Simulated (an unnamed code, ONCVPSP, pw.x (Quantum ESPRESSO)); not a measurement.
**Equation-of-state test of one ONCV potential (protactinium (Pa))**

| Item | Value |
| --- | --- |
| Element | protactinium |
| Generator | ONCVPSP 4.0.1.1 (patched build) |
| Type | optimised norm-conserving Vanderbilt (ONCV) |
| Functional | PBE |
| Relativity | scalar-relativistic |
| Frozen core | [Xe] 4f14 5d10 |
| Valence charge | 13 |
| Reference configuration | 5f2 6s2 6p6 6d1 7s1 7p1 |
| Partial waves | 6s+7s: rc 2.00 bohr, ncon 3, nbas 7, qcut 5.1 1/bohr, 2 projectors; 6p+7p: rc 3.25 bohr, ncon 4, nbas 7, qcut 5 1/bohr, 3 projectors, debl 2.6 Ha; 6d: rc 3.65 bohr, ncon 4, nbas 8, qcut 3.5 1/bohr, 2 projectors, debl 1.8 Ha; 5f: rc 2.00 bohr, ncon 3, nbas 8, qcut 7.7 1/bohr, 1 projector |
| Local potential | polynomial inside 2.00 bohr (lpopt 2, dvloc0 3 Ha) |
| Core correction | Teter function, fcfact 3.5, rcfact 1.6 |

Crystal test: bcc Pa in pw.x 7.5, no spin, 13³ k-points, Fermi–Dirac smearing 0.01 Ry, cutoffs 65/260 Ry. The lattice is a test structure that the element need not adopt, and mesh and smearing are coarse.

pw.x input:

```
&control
  calculation='scf', prefix='x', pseudo_dir='./', outdir='./tmp', tstress=.true., disk_io='none'
/
&system
  ibrav=0, nat=1, ntyp=1, ecutwfc=65, ecutrho=260, nbnd=14,
  occupations='smearing', smearing='fd', degauss=0.01
/
&electrons
  conv_thr=1e-09, mixing_beta=0.4, electron_maxstep=70
/
ATOMIC_SPECIES
Pa 1.0 Pa.UPF
CELL_PARAMETERS angstrom
  -1.84708575 1.84708575 1.84708575
  1.84708575 -1.84708575 1.84708575
  1.84708575 1.84708575 -1.84708575
ATOMIC_POSITIONS crystal
Pa 0.0000 0.0000 0.0000
K_POINTS automatic
13 13 13 0 0 0
```

```bash
pw.x < Pa.scf.in > Pa.scf.out
```

Problem. How does the run end?

Solution. It converges; the pressure is 0.97 GPa against -0.78 GPa from all-electron LAPW. The largest radius (3.65 bohr) exceeds half the bond length (3.02 bohr), so the spheres overlap, which is one possible source of error among others. This is a poor potential for the solid. Atomic configuration tests: 1 of 4 tests not solved or not reliable. The log shows:

```
     scf convergence threshold =      1.0E-09
     Exchange-correlation= PBE
     number of k points=    84  Fermi-Dirac smearing, width (Ry)=  0.0100
     iteration #  1     ecut=    65.00 Ry     beta= 0.40
     total energy              =     -98.57492420 Ry
     estimated scf accuracy    <       0.57078857 Ry
     iteration #  2     ecut=    65.00 Ry     beta= 0.40
     total energy              =     -98.65542620 Ry
     estimated scf accuracy    <       0.01728733 Ry
     iteration #  3     ecut=    65.00 Ry     beta= 0.40
     total energy              =     -98.66592129 Ry
     estimated scf accuracy    <       0.00648491 Ry
     iteration #  4     ecut=    65.00 Ry     beta= 0.40
     total energy              =     -98.66255574 Ry
     estimated scf accuracy    <       0.02638350 Ry
     [... 6 iterations left out ...]
     iteration # 11     ecut=    65.00 Ry     beta= 0.40
     total energy              =     -98.66939699 Ry
     estimated scf accuracy    <       0.00000003 Ry
     iteration # 12     ecut=    65.00 Ry     beta= 0.40
     total energy              =     -98.66939699 Ry
     estimated scf accuracy    <          7.5E-09 Ry
     iteration # 13     ecut=    65.00 Ry     beta= 0.40
     total energy              =     -98.66939699 Ry
     estimated scf accuracy    <          1.6E-09 Ry
     iteration # 14     ecut=    65.00 Ry     beta= 0.40
     the Fermi energy is    19.8583 ev
!    total energy              =     -98.66939699 Ry
     estimated scf accuracy    <          2.3E-10 Ry
     smearing contrib. (-TS)   =      -0.01260030 Ry
     The total energy is F=E-TS. E is the sum of the following terms:
     one-electron contribution =       7.55885955 Ry
     hartree contribution      =       6.81474442 Ry
     xc contribution           =     -24.92942872 Ry
     ewald contribution        =     -88.10097196 Ry
     convergence has been achieved in  14 iterations
          total   stress  (Ry/bohr**3)                   (kbar)     P=        9.67
     Message from routine punch:
     Nothing written, as per user request (disk_io='none')
```

Time and hardware: one of the runs behind this, made with ONCVPSP, needed 7.9 s of wall time on one thread of AMD EPYC 7R43. Command: `oncvpsp.x < Pa.dat > Pa.out`. The host was shared, so the time is rough.
